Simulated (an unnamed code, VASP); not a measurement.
# Ga2HN2 in VASP and in the unnamed code

```xyz
20
Lattice="3.1890 0.0000 0.0000 0.0000 5.1850 0.0000 0.0000 0.0000 25.2059" Properties=species:S:1:pos:R:3 pbc="T T T"
N     3.1890    0.6815    8.0182
N     1.5945    3.2303    8.9206
N     1.5945    0.6425   10.7645
N     0.0000    3.2343   11.7170
N     3.1890    0.6413   13.5730
N     1.5945    3.2354   14.5170
N     1.5945    0.6381   16.3814
N     0.0000    3.2687   17.2577
Ga    3.1890    2.6632    7.9033
Ga    1.5945    0.0000    8.9206
Ga    1.5945    2.6052   10.7674
Ga    0.0000    0.0095   11.7169
Ga    3.1890    2.6018   13.5689
Ga    1.5945    0.0132   14.5279
Ga    1.5945    2.5845   16.3524
Ga    0.0000    0.0628   17.3937
H     3.1890    0.3064    7.0626
H     3.1890    3.1537    6.4098
H     0.0000    0.5449   18.8894
H     0.0000    2.8862   18.2106
```

Alike in both runs: functional PBE; k mesh 4 × 2 × 1; no spin polarisation.

The unnamed code relaxed the structure, and its values are those at the end. VASP's run is a single point on that final structure, the one shown.

|  | VASP | unnamed code |
| --- | --- | --- |
| version | VASP 6.6.1 | unnamed code |
| potentials or method | VASP PAW PBE potentials, release 64 (N, Ga_d, H) | scalar-relativistic, plane waves, PAW |
| plane-wave cutoff (eV) | 520 | 420 |
| occupations | gaussian, width 0.01 eV | fixed |
| valence electrons in the cell | 148 | 148 |

|  | VASP | unnamed code | unnamed code less VASP |
| --- | --- | --- | --- |
| gap on the k mesh at the Fermi level (eV) | 2.63 | 2.62 | -0.007 |
| least direct gap on the mesh (eV) | 2.63 | 2.62 | -0.007 |
| rms of the force components (eV/Å) | 0.035 | 0.034 | -0.0009 |

Caveats: the k mesh is coarse (spacing up to 0.61 Å⁻¹), so the values aren't converged. PBE gaps usually lie below the measured ones, often by a third to a half.

How long it took:

- unnamed code: 15 s of wall time on 8 threads of an Intel Xeon Platinum 8175M (Skylake/Cascade Lake), started by `dft run input.yaml --threads 8 --pin off --max-ram 12288MiB --backend cpu --events-out ev --progress --plain --runs-dir out`.

Each run was timed once on a host shared with other jobs, which can slow it. The unnamed code's time covers its whole relaxation, of 5 steps. The unnamed code was a development build.
